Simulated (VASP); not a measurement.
Set up this calculation in VASP 6.6.1, as the native input.

- Task: single point
- Functional: PBEsol
- Potentials or basis: VASP PAW PBE potentials, release 64 (Si, Co)
- Cutoff: 520 eV
- k mesh: 8 × 8 × 1
- Occupations: gaussian, width 0.05 eV
- Spin: no spin polarisation
- Dipole correction: no
- Further INCAR settings: LREAL = Auto; ALGO = Fast; EDIFF = 1e-07; NBANDS = 100

The structure of Co5Si28 (an interface model) lies in POSCAR:

```
Co5Si28
1.0
    3.8402969286      0.0000000000      0.0000000000
   -1.9201484643      3.3257946983      0.0000000000
    0.0000000000      0.0000000000     44.4286118237
Si Co
28 5
Direct
    0.3333333333      0.6666666667      0.0000000000
    0.6666666667      0.3333333333      0.0176439753
    0.6666666667      0.3333333333      0.0705759011
    0.0000000000      0.0000000000      0.0882198763
    0.0000000000      0.0000000000      0.1411518021
    0.3333333333      0.6666666667      0.1587957774
    0.3333333333      0.6666666667      0.2117277032
    0.6666666667      0.3333333333      0.2293716784
    0.6666666667      0.3333333333      0.2823036042
    0.0000000000      0.0000000000      0.2999475795
    0.0000000000      0.0000000000      0.3528795053
    0.3333333333      0.6666666667      0.3705234805
    0.3333333333      0.6666666667      0.4234554063
    0.6666666667      0.3333333333      0.4410993816
    0.6666666667      0.3333333333      0.4940313074
    0.0000000000      0.0000000000      0.5116752826
    0.0000000000      0.0000000000      0.5646072084
    0.3333333333      0.6666666667      0.5822511837
    0.3333333333      0.6666666667      0.6351450263
    0.6666666667      0.3333333333      0.6698073742
    0.0000000000      0.0000000000      0.7044697221
    0.3333333333      0.6666666667      0.7391320700
    0.6666666667      0.3333333333      0.7737944179
    0.0000000000      0.0000000000      0.8084567658
    0.3333333333      0.6666666667      0.8431191137
    0.6666666667      0.3333333333      0.8777814616
    0.0000000000      0.0000000000      0.9124438095
    0.3333333333      0.6666666667      0.9471061574
    0.0000000000      0.0000000000      0.6524762002
    0.6666666667      0.3333333333      0.7218008960
    0.3333333333      0.6666666667      0.7911255918
    0.0000000000      0.0000000000      0.8604502877
    0.6666666667      0.3333333333      0.9297749835
```

The cell was built by a generator and needn't be a form met in nature.

These files were run (other wordings do the same):

INCAR

```
PREC = Accurate
ENCUT = 520
EDIFF = 1E-7
ISMEAR = 0
SIGMA = 0.05
LREAL = Auto
LASPH = T
NELM = 100
ALGO = Fast
ISIF = 2
LWAVE = F
LCHARG = F
GGA = PS
NBANDS = 100
```

KPOINTS

```
regular mesh
0
Gamma
  8 8 1
```

Potentials or basis: VASP PAW PBE potentials, release 64 (Si, Co).

The run is started by

```bash
$ cat potpaw_PBE.64/Si/POTCAR potpaw_PBE.64/Co/POTCAR > POTCAR
$ mpirun -np 1 vasp_std > vasp.out
```

Results of the run:

- Pressure: -3.0 GPa
- Largest force: 1.076 eV/Å
- Band gap on the k mesh: none (metal or under the smearing width)

Caveat: the PAW data sets were made with another functional, which shifts forces and pressure a little.

It took 43 min on 1 thread of Intel(R) Xeon(R) Platinum 8259CL CPU @ 2.50GHz (Skylake/Cascade Lake), on a shared host, peak memory 0.86 GiB.
